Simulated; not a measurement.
# TiO2: one candidate of a structure search

Where does this trial cell of TiO2 go when cell and atoms are let free?

Method: DFT PBE, scalar-relativistic, plane waves, PAW.

### Step 1. The structure to begin with

The structure is cubic, space group Fd-3m (No. 227). The conventional cell has a = 9.489 Å, b = 9.489 Å, c = 9.489 Å, α = 90.00°, β = 90.00°, γ = 90.00°. Around Ti (site symmetry -43m) lie 4 O at 2.05 Å. Around O (site symmetry -3m) lie 2 Ti at 2.05 Å.

As a file:

```cif
data_structure
_symmetry_space_group_name_H-M 'P 1'
_symmetry_Int_Tables_number 1
_cell_length_a 6.7100
_cell_length_b 6.7100
_cell_length_c 6.7100
_cell_angle_alpha 60.000
_cell_angle_beta 60.000
_cell_angle_gamma 60.000
_cell_volume 213.63
loop_
_atom_site_label
_atom_site_type_symbol
_atom_site_fract_x
_atom_site_fract_y
_atom_site_fract_z
_atom_site_occupancy
Ti1 Ti 0.25000 0.25000 0.25000 1
Ti2 Ti 0.00000 0.00000 0.00000 1
O1 O 0.12500 0.12500 0.12500 1
O2 O 0.12500 0.12500 0.62500 1
O3 O 0.12500 0.62500 0.12500 1
O4 O 0.62500 0.12500 0.12500 1
```

The cell is invented: 4-connected net, bridging atoms on its edges (Fd-3m, No. 227). The dimensions are guesses.

### Step 2. A first look at the guess

Contents of input.yaml:

```yaml
crystal:
  lattice:
    - [0.0, 4.74472047, 4.74472047]
    - [4.74472047, 0.0, 4.74472047]
    - [4.74472047, 4.74472047, 0.0]
  atoms:
    - { symbol: Ti, position: [0.25, 0.25, 0.25], spin: 1.0 }
    - { symbol: Ti, position: [0.0, 0.0, 0.0], spin: 1.0 }
    - { symbol: O, position: [0.125, 0.125, 0.125] }
    - { symbol: O, position: [0.125, 0.125, 0.625] }
    - { symbol: O, position: [0.125, 0.625, 0.125] }
    - { symbol: O, position: [0.625, 0.125, 0.125] }
basis:
  ecutwfc: 420
kpoints:
  mp_grid: { grid: [4, 4, 4] }
hamiltonian:
  xc: pbe
scf:
  occupations: { method: gaussian, width: 0.1 }
  lower_state_search: "off"
output:
  forces: true
  stress: true
  eigenvalues: true
  populations: true
magnetization:
  spin_polarized: true
```

Started as:

```
$ dft run input.yaml --threads 1 --pin off --max-ram 2560MiB --backend cpu --events-out ev --progress --plain --runs-dir out
```

Output, shortened:

```text
[...]
SCF converged after 16 iterations
Magnetization: 0.0000 μB (24.0000 up, 24.0000 down)
Absolute magnetization: 0.0000 μB (∫|ρ↑−ρ↓|, with the PAW one-centre terms)
Spin contamination: 0.0000 ħ² per cell (⟨S²⟩ above its minimum at these occupations)
Per-site moments (μB) at R_I (Å): [(-4.968476894040097e-7, 0.8474912450556834), (-4.968476894503648e-7, 0.8474912450556834), (6.745952688693087e-7, 0.8474912450556834), (6.745952688569963e-7, 0.8474912450556834), (6.745952688901039e-7, 0.8474912450556834), (6.74595268766556e-7, 0.8474912450556834)]
Free energy (F): -7272.984716 eV
[...]
E sigma→0 (E₀):  -7272.984716 eV
Fermi energy:    -1.476209 eV
[...]
--- Forces (eV/Å), atoms counted from 1 ---
  atom   1  Ti    -0.00000000    -0.00000000     0.00000000
  atom   2  Ti     0.00000000    -0.00000000    -0.00000000
  atom   3  O      0.00000000     0.00000000     0.00000000
  atom   4  O     -0.00000000     0.00000000    -0.00000000
  atom   5  O      0.00000000     0.00000000    -0.00000000
  atom   6  O     -0.00000000     0.00000000     0.00000000
[...]
--- Stress (GPa, compression-positive) ---
      -15.426169       0.000000       0.000000
       -0.000000     -15.426169      -0.000000
       -0.000000      -0.000000     -15.426169
  P = ⅓ Tr σ = -15.4262 GPa (-154.262 kbar)
--- Band table (eV; the first three rows and the last of 16) ---
[...]
--- Löwdin populations: 6 sites ---
  site symbol       q [e]    m [muB]
     0     Ti     10.5087    -0.0000
     1     Ti     10.5087    -0.0000
     2      O      6.6942     0.0000
     3      O      6.6942     0.0000
     4      O      6.6942     0.0000
     5      O      6.6942     0.0000
  spilling = 0.004291 (of n_electrons = 48.000000)
```

Run time: 9.2 s. Hardware: 1 thread of Arm Neoverse V2, shared host; peak memory 0.47 GiB.

By site:

```tsv
atom	Löwdin electrons
Ti1	10.51
Ti2	10.51
O3	6.69
O4	6.69
O5	6.69
O6	6.69
```

The Löwdin counts miss 0.21 of the 48 electrons, which the atomic orbitals do not span, so they are no charges.

The probe gives pressure -15.4 GPa, largest force 0.00 eV/Å, gap on this mesh 1.89 eV. A cheap, loose relaxation comes first.

### Step 3. Rough relaxation on the coarse mesh

input.yaml, as its differences from that of step 2:

```diff
@@ -28 +28,6 @@
   spin_polarized: true
+relax:
+  adjacent_minimum: "off"
+  f_tol: 0.04
+  max_steps: 70
+  cell: { stress_tol: 0.4 }
```

Started as:

```
$ dft run input.yaml --threads 1 --pin off --max-ram 2560MiB --backend cpu --events-out ev --progress --plain --runs-dir out
```

Output:

```text
Warning: RAYON_NUM_THREADS=1 ignored (pool sized by the plan → 1); use --threads N
Engine: dft, aarch64-unknown-linux-gnu
Pseudopotentials: kind: paw
Pseudopotential: Ti, paw, valence charge 12, recommended cutoff 420 eV (normal), Ti.paw
Pseudopotential: O, paw, valence charge 6, recommended cutoff 420 eV (normal), O.paw
Functional definition: PBE
  parameter kappa = 0.804
  parameter beta = 0.06672455060314922
  exchange = pbe_x(kappa = kappa, mu = beta*pi^2/3)
  correlation = pbe_c(beta = beta)
Crystal: 6 atoms, lattice volume = 213.630 Å³
Basis set: ecut = 420 eV, 4279 PW (Γ), exchange–correlation on 90×90×90 points (8 copies of the dense FFT grid, shifted against one another)
Bands: 31, of which v1, the nominal top of the filled ones, is band 24 counted from 1 (23 counted from 0)
Symmetry: 48 space group operations
Space group: Fd-3m (ITA 227), of the structure as read, at distance tolerance 6.0e-5 Å
Magnetic group: BNS 227.128 (UNI 1630), of the structure as read, at distance tolerance 6.0e-5 Å
k-points: 8 of 64
Non-local potential: Ti, projectors of the file, l = 0: 3, l = 1: 2, l = 2: 3, l = 3: 1
Non-local potential: O, projectors of the file, l = 0: 2, l = 1: 2, l = 2: 1
PAW form: soft (Blöchl's): semilocal exchange-correlation on the pseudo side does not see the compensation charge
PAW one-centre angular grid: Ti, 590 points (default); XC on 64 Gauss nodes
PAW one-centre angular grid: O, 110 points (default); XC on 64 Gauss nodes
Initial density: superposition of atomic densities (chi_scale 0.1, normalization cell, long waves kept (reshape's long-wave potential 0.02 eV rms))
Starting moments: Σ|m| = 2 μB on 2 of 6 sites
Initial wavefunctions: pseudopotential atomic-orbital guess
Functional: x = pbe(κ = 0.804, μ = 0.2195149727645171), c = pbe(β = 0.06672455060314922)
SCF iter   1: F=—  HF=-7272.919095 eV  |F-HF|=—  |Δ(HF+E_count)|=         —  Δρ=3.25e-2 (↑1.84e-2 ↓3.25e-2)  dr2=2.40e0  dr2_m=9.10e-1  M=0.000 μB ∫|m|=0.976 μB  β_m=0.30  ethr=3.10e-3  ⟨swp⟩=4.2  Hψ=1974  notcnv=0
preconditioner: auto → Resta (q_TF=auto, 2.127 Å⁻¹)  ε∞=4.7  [insulator: Δε(μ)=1.025 eV  Ē_g=7.451 eV  σ=0.100 eV  W_gap=1.00  n_scr=26 (ndim 8)  ℏωp=14.4 eV  f_vac=0.414  D(μ)=0.00/eV (n_scr^D=0)  ε∞_Penn≈4.7]
spin=Collinear: Resta preconditioning applied to the charge; magnetization (m = ρ↑ − ρ↓) channel mixes plain (no charge-response kernel on spin).
SCF iter   2: F=—  HF=-7272.920875 eV  |F-HF|=—  |Δ(HF+E_count)|=   1.78e-3  Δρ=2.07e-2 (↑2.07e-2 ↓1.96e-2)  dr2=1.45e0  dr2_m=5.67e-1  M=0.000 μB ∫|m|=0.656 μB  β_m=0.30  ethr=3.10e-3  ⟨swp⟩=2.0  Hψ=708  notcnv=0  defer=28
SCF iter   3: F=—  HF=-7272.928470 eV  |F-HF|=—  |Δ(HF+E_count)|=   7.59e-3  Δρ=1.70e-2 (↑1.23e-2 ↓1.70e-2)  dr2=7.20e-1  dr2_m=2.89e-1  M=0.000 μB ∫|m|=0.629 μB  β_m=0.30  ethr=3.02e-3  ⟨swp⟩=2.2  Hψ=714  notcnv=0  defer=28
SCF iter   4: F=—  HF=-7272.906734 eV  |F-HF|=—  |Δ(HF+E_count)|=   2.17e-2  Δρ=1.06e-2 (↑1.06e-2 ↓9.25e-3)  dr2=8.83e-2  dr2_m=1.73e-1  M=0.000 μB ∫|m|=0.491 μB  β_m=0.30  ethr=1.50e-3  ⟨swp⟩=2.2  Hψ=720  notcnv=0  defer=28
SCF iter   5: F=—  HF=-7272.927512 eV  |F-HF|=—  |Δ(HF+E_count)|=   2.08e-2  Δρ=8.18e-3 (↑8.18e-3 ↓6.48e-3)  dr2=3.05e-2  dr2_m=1.01e-1  M=0.000 μB ∫|m|=0.406 μB  β_m=0.30  ethr=1.84e-4  ⟨swp⟩=2.8  Hψ=990  notcnv=0  defer=28
SCF iter   6: F=—  HF=-7272.948052 eV  |F-HF|=—  |Δ(HF+E_count)|=   2.05e-2  Δρ=5.58e-3 (↑5.42e-3 ↓5.58e-3)  dr2=1.06e-2  dr2_m=5.74e-2  M=0.000 μB ∫|m|=0.351 μB  β_m=0.30  ethr=6.35e-5  ⟨swp⟩=1.5  Hψ=519  notcnv=0  defer=28
SCF iter   7: F=—  HF=-7272.966569 eV  |F-HF|=—  |Δ(HF+E_count)|=   1.85e-2  Δρ=4.62e-3 (↑3.77e-3 ↓4.62e-3)  dr2=4.08e-3  dr2_m=3.41e-2  M=0.000 μB ∫|m|=0.300 μB  β_m=0.30  ethr=2.22e-5  ⟨swp⟩=2.0  Hψ=708  notcnv=0  defer=28
SCF iter   8: F=—  HF=-7272.973110 eV  |F-HF|=—  |Δ(HF+E_count)|=   6.54e-3  Δρ=3.29e-3 (↑3.29e-3 ↓3.29e-3)  dr2=4.41e-4  dr2_m=2.10e-2  M=0.000 μB ∫|m|=0.253 μB  β_m=0.30  ethr=8.50e-6  ⟨swp⟩=1.5  Hψ=540  notcnv=0  defer=28
Mixer restart at iter 8: flushing history
spin-set hold released at iteration 8 (site moments contracting): the magnetisation degrees of freedom join the quasi-Newton model from the next iteration; the mixer history was flushed
SCF iter   9: F=—  HF=-7272.977334 eV  |F-HF|=—  |Δ(HF+E_count)|=   4.22e-3  Δρ=2.63e-3 (↑2.63e-3 ↓2.57e-3)  dr2=2.69e-4  dr2_m=1.32e-2  M=0.000 μB ∫|m|=0.215 μB  β_m=0.60  ethr=9.19e-7  ⟨swp⟩=2.1  Hψ=673  notcnv=0  defer=28
SCF iter  10: F=—  HF=-7272.984784 eV  |F-HF|=—  |Δ(HF+E_count)|=   7.45e-3  Δρ=9.68e-4 (↑2.32e-4 ↓9.68e-4)  dr2=1.47e-3  dr2_m=6.83e-4  M=0.000 μB ∫|m|=0.070 μB  β_m=0.75  ethr=5.60e-7  ⟨swp⟩=2.9  Hψ=991  notcnv=0  defer=28
SCF iter  11: F=—  HF=-7272.985456 eV  |F-HF|=—  |Δ(HF+E_count)|=   6.72e-4  Δρ=9.16e-4 (↑9.16e-4 ↓3.42e-4)  dr2=3.70e-3  dr2_m=2.24e-4  M=0.000 μB ∫|m|=0.038 μB  β_m=0.65  ethr=5.60e-7  ⟨swp⟩=2.0  Hψ=852  notcnv=0  defer=28
SCF iter  12: F=—  HF=-7272.985145 eV  |F-HF|=—  |Δ(HF+E_count)|=   3.11e-4  Δρ=2.27e-4 (↑2.27e-4 ↓5.84e-5)  dr2=9.87e-5  dr2_m=3.39e-5  M=0.000 μB ∫|m|=0.015 μB  β_m=0.82  ethr=5.60e-7  ⟨swp⟩=2.1  Hψ=754  notcnv=0  defer=28
SCF iter  13: F=—  HF=-7272.984715 eV  |F-HF|=—  |Δ(HF+E_count)|=   4.30e-4  Δρ=2.29e-5 (↑2.29e-5 ↓2.18e-5)  dr2=5.67e-7  dr2_m=8.19e-7  M=0.000 μB ∫|m|=0.002 μB  β_m=0.80  ethr=2.06e-7  ⟨swp⟩=1.7  Hψ=618  notcnv=0  defer=28
iter 14 did not close the SCF: its close was put off for a magnetic moment that had not settled (scf_convergence_deferred on its scf_iter line)
SCF iter  14: F=-7272.984716 eV  HF=-7272.984716 eV  |F-HF|=2.12e-8  |Δ(HF+E_count)|=   6.49e-7  Δρ=4.99e-6 (↑4.99e-6 ↓2.68e-6)  dr2=5.31e-8  dr2_m=2.22e-8  M=0.000 μB ∫|m|=0.000 μB  β_m=0.88  ethr=2.08e-10  ⟨swp⟩=8.3  Hψ=2226  notcnv=0
iter 15 did not close the SCF: its close was put off for a magnetic moment that had not settled (scf_convergence_deferred on its scf_iter line)
SCF iter  15: F=-7272.984716 eV  HF=-7272.984716 eV  |F-HF|=1.28e-8  |Δ(HF+E_count)|=   4.80e-9  Δρ=1.30e-6 (↑9.41e-7 ↓1.30e-6)  dr2=1.63e-8  dr2_m=1.16e-10  M=0.000 μB ∫|m|=0.000 μB  β_m=0.94  ethr=1.11e-10  ⟨swp⟩=2.0  Hψ=1580  notcnv=0
SCF iter  16: F=-7272.984716 eV  HF=-7272.984716 eV  |F-HF|=1.39e-9  |Δ(HF+E_count)|=   1.85e-9  Δρ=1.97e-7 (↑1.97e-7 ↓1.51e-7)  dr2=1.01e-9  dr2_m=1.27e-11  M=0.000 μB ∫|m|=0.000 μB  ethr=3.41e-11  ⟨swp⟩=1.9  Hψ=1223  notcnv=0
WARN: the starting moments were not kept: the SCF closed with an absolute magnetisation of 5.5e-6 μB, where they sum to 2 μB in size (2 sites). That is at most 0.1 of that sum. Measured as dr2_m measures the in/out step, that magnetisation stands 5.1e-12 eV from none, at or under the dr2_threshold of 1.0e-7 eV: it is no larger than a step whose dr2_m would equal this threshold. The system may hold no moment; this SCF shows only that its start led to no more than that. To try another start: raise the starting moments (crystal.atoms[].spin, magnetization.per_species, magnetization.initial_magnetization, or on a non-collinear deck that types none of these the spinor_matrix: blocks that start its atoms; where the total moment is fixed, keep their sum and leave initial_magnetization as it is; typed ones take the place of any that the run laid by itself, positive ones on a crystal's lanthanoids without a Hubbard term where scf.initial_density.shell_occupations: [] is typed) or, if the notice of its spin-set hold's release reads "site moments contracting" or "site moments show no strong build", lengthen the hold (scf.mixing.spin_hold: { on: { confirm: 4 } }). Each may lead to a state that holds a moment. A second SCF, from the converged charge density, with the starting moments and any scf.initial_density.shell_occupations laid on it anew, would have followed, and was not run: the deck does not ask for one (magnetization.retry_lost_moments is false, the default). To let it run, set magnetization.retry_lost_moments: true and run the deck again, where that key's refused combinations let it; where memory then withholds it, that run's warning says so.
SCF 1 converged in 16 iterations: F = -7272.984716 eV  dr2 = 1.01e-9
relax step   1: F+E_penalty+E_count = -7272.98471580 eV  Δ(F+E_penalty+E_count) = +0.000e0 eV  max|allowed force component| = 1.060e-18 eV/Å  Δτ_max = 0.0000 Å  P = -15.426 GPa  Ω = 213.630 Å³  (16 SCF iters, dr2 threshold 1.00e-7 eV, accepted)
[... 20 lines left out ...]
relax step   2: F+E_penalty+E_count = -7275.67026332 eV  Δ(F+E_penalty+E_count) = -2.686e0 eV  max|allowed force component| = 6.072e-18 eV/Å  Δτ_max = 0.0000 Å  P = -12.410 GPa  Ω = 183.885 Å³  energy of the carried Pulay correction = +4.567e-2 eV  (9 SCF iters, dr2 threshold 6.00e-7 eV, accepted)
[... 19 lines left out ...]
relax step   3: F+E_penalty+E_count = -7277.24297381 eV  Δ(F+E_penalty+E_count) = -1.573e0 eV  max|allowed force component| = 1.147e-17 eV/Å  Δτ_max = 0.0000 Å  P = -4.563 GPa  Ω = 157.038 Å³  energy of the carried Pulay correction = +9.321e-2 eV  (10 SCF iters, dr2 threshold 6.00e-7 eV, accepted)
[... 17 lines left out ...]
relax step   4: F+E_penalty+E_count = -7277.37121788 eV  Δ(F+E_penalty+E_count) = -1.282e-1 eV  max|allowed force component| = 9.059e-18 eV/Å  Δτ_max = 0.0000 Å  P = +2.321 GPa  Ω = 144.783 Å³  energy of the carried Pulay correction = +1.173e-1 eV  (9 SCF iters, dr2 threshold 6.00e-7 eV, accepted)
[... 15 lines left out ...]
relax step   5: F+E_penalty+E_count = -7277.38956304 eV  Δ(F+E_penalty+E_count) = -1.835e-2 eV  max|allowed force component| = 9.059e-18 eV/Å  Δτ_max = 0.0000 Å  P = +0.042 GPa  Ω = 148.298 Å³  energy of the carried Pulay correction = +1.102e-1 eV  (7 SCF iters, dr2 threshold 6.00e-7 eV, accepted)
[... 13 lines left out ...]
relax step   6: F+E_penalty+E_count = -7277.36537115 eV  Δ(F+E_penalty+E_count) = +2.419e-2 eV  max|allowed force component| = 1.195e-17 eV/Å  Δτ_max = 0.0000 Å  P = -0.264 GPa  Ω = 148.298 Å³  stress off target by 2.64e-1 GPa  SCF on the basis re-selected at this cell (its energy is not comparable with the rows above)  (6 SCF iters)
basis re-selected at this cell: Δ(F+E_penalty+E_count) = +2.419e-2 eV, ΔP = -0.306 GPa vs the last step (what re-selecting the basis moved, of the pressure what is left beyond the Pulay correction that the steps carried, after the strain that the cell walked since its last selection, with what the two solves' SCF thresholds leave and, on support functions, any second-order correction that the steps lacked; it is no measure of the basis error at this ecutwfc). The dense FFT grid was sized anew with the basis: this SCF ran on 40×40×40 points, the steps before it on 45×45×45, so part of this shift can come from that change (see relax.cell in the input reference). This SCF's stress stands 2.64e-1 GPa from its target on what of the cell is left free (relax.cell.stress_tol is 4.00e-1 GPa) and its largest allowed force component is 1.20e-17 eV/Å (relax.f_tol is 4.00e-2 eV/Å): within both
SCF converged after 6 iterations
Magnetization: 0.0000 μB (24.0000 up, 24.0000 down)
Absolute magnetization: 0.0000 μB (∫|ρ↑−ρ↓|, with the PAW one-centre terms)
Spin contamination: 0.0000 ħ² per cell (⟨S²⟩ above its minimum at these occupations)
Per-site moments (μB) at R_I (Å): [(2.554127324962308e-8, 0.7503996668810314), (2.554127322528117e-8, 0.7503996668810318), (-3.138988508034248e-8, 0.7503996668810315), (-3.138988513624529e-8, 0.7503996668810314), (-3.1389885159066645e-8, 0.7503996668810314), (-3.13898851244459e-8, 0.7503996668810314)]
Free energy (F): -7277.365371 eV
Harris-Foulkes:  -7277.365371 eV  (|F-HF|=1.22e-10)
Internal energy: -7277.365371 eV  (E = F + TS)
E sigma→0 (E₀):  -7277.365371 eV
Fermi energy:    0.924734 eV
--- Per-component energies (eV) ---
  E_band       = -804.831299
  E_kinetic    = 1242.909372
  E_local      = -6496.266802  (includes V_loc(G=0)·N_el)
  E_nonlocal   = 198.760188
  E_hartree    = 2673.809382
  E_xc         = -489.434053
  E_vxc        = -619.138214  (∫ρ·V_xc dr)
  E_paw        = -2723.746324  (= ΣΔE_a)
  E_vpaw       = -478.723583  (= ΣTr[D̂ρ^β])
  E_aug_tail   = 0.009869  (compensation charges beyond the density's cutoff)
  E_ewald      = -1683.407002
  E_smearing   = -0.000000  (= −TS)
  E_closure    = -0.000000  (closes the sum)
  Σ components = -7277.365371   (vs F -7277.365371, Δ=0.00e0)
--- Forces (eV/Å), atoms counted from 1 ---
  atom   1  Ti     0.00000000     0.00000000    -0.00000000
  atom   2  Ti    -0.00000000    -0.00000000     0.00000000
  atom   3  O      0.00000000    -0.00000000    -0.00000000
  atom   4  O      0.00000000     0.00000000     0.00000000
  atom   5  O      0.00000000    -0.00000000     0.00000000
  atom   6  O      0.00000000     0.00000000    -0.00000000
  max |Σ_I F_I| component: 4.63e-18 eV/Å
--- Stress (GPa, compression-positive) ---
       -0.263517      -0.000000       0.000000
       -0.000000      -0.263517      -0.000000
        0.000000      -0.000000      -0.263517
  P = ⅓ Tr σ = -0.2635 GPa (-2.635 kbar)
--- Band table (eV; the first three rows and the last of 16) ---
  k-point 0 ↑: bands = ["-56.1197", "-56.1128", "-32.5323", "-32.5323", "-32.5323", "-32.4339", "-32.4339", "-32.4339", "-16.7599", "-16.1454", "-16.1454", "-16.1454", "-3.7245", "-3.7245", "-3.7245", "-3.4842", "-3.1141", "-3.1141", "-1.9678", "-1.9678", "-1.9678", "-0.7099", "-0.7099", "-0.7099", "2.5517", "2.5517", "3.4877", "3.4877", "3.4877", "4.6176", "5.3891"]
[... 3 lines left out ...]
--- Relaxed structure (5 steps of the walk, 5 accepted, 1 SCFs on fresh bases) ---
  F+E_penalty+E_count = -7277.36537115 eV   max|allowed force component| = 1.195e-17 eV/Å   (the final SCF, on the basis selected at the relaxed cell)
  cell:  # Å, volume = 148.2976 Å³
    - [-2.420301730209475e-33, 4.201148602895215, 4.201148602895215]
    - [4.201148602895215, 7.388289593539303e-34, 4.201148602895215]
    - [4.201148602895215, 4.201148602895215, -8.152595252632945e-34]
  atoms:
    - { symbol: Ti, position: [0.25, 0.25, 0.25] }
    - { symbol: Ti, position: [6.936017955095534e-35, 7.971604017015249e-35, -2.5780711307693916e-34] }
    - { symbol: O, position: [0.125, 0.125, 0.125] }
    - { symbol: O, position: [0.125, 0.125, 0.6249999999999999] }
    - { symbol: O, position: [0.125, 0.6249999999999999, 0.125] }
    - { symbol: O, position: [0.6249999999999999, 0.125, 0.125] }
--- Löwdin populations: 6 sites ---
  site symbol       q [e]    m [muB]
     0     Ti     10.6239     0.0000
     1     Ti     10.6239     0.0000
     2      O      6.6453    -0.0000
     3      O      6.6453    -0.0000
     4      O      6.6453    -0.0000
     5      O      6.6453    -0.0000
  spilling = 0.003564 (of n_electrons = 48.000000)
```

It took 38 s on 1 thread of Arm Neoverse V2, shared host; peak memory 0.5 GiB.

Relaxation path:

| step | energy from step 1 (eV/cell) | largest force component (eV/Å) | pressure (GPa) | volume (Å³) |
| --- | --- | --- | --- | --- |
| 1 | 0.0000 | 0.0000 | -15.43 | 213.63 |
| 2 | -2.6855 | 0.0000 | -12.41 | 183.88 |
| 3 | -4.2583 | 0.0000 | -4.56 | 157.04 |
| 4 | -4.3865 | 0.0000 | 2.32 | 144.78 |
| 5 | -4.4048 | 0.0000 | 0.04 | 148.30 |
| 6 | -4.3807 | 0.0000 | -0.26 | 148.30 |

Step 1 is the start. Step 6 repeats the geometry before it on a plane-wave basis chosen anew for that cell, so its energy need not be comparable with the rows above.

Lengths and angles in the start's conventional setting:

|  | before | after | change |
| --- | --- | --- | --- |
| a (Å) | 9.489 | 8.402 | -11.5 % |
| b (Å) | 9.489 | 8.402 | -11.5 % |
| c (Å) | 9.489 | 8.402 | -11.5 % |
| volume (Å³/atom) | 35.60 | 24.72 | -30.6 % |
| shortest distance (Å) | 2.055 | 1.819 | -11.5 % |
| space group (0.01 Å) | Fd-3m | Fd-3m | same |

The run keeps the 48 symmetry operations of the start, so it could not have lowered the symmetry.

By site:

```tsv
atom	Löwdin electrons
Ti1	10.62
Ti2	10.62
O3	6.65
O4	6.65
O5	6.65
O6	6.65
```

The Löwdin counts miss 0.17 of the 48 electrons, which the atomic orbitals do not span, so they are no charges.

(Part 1 of 2 ends here.)
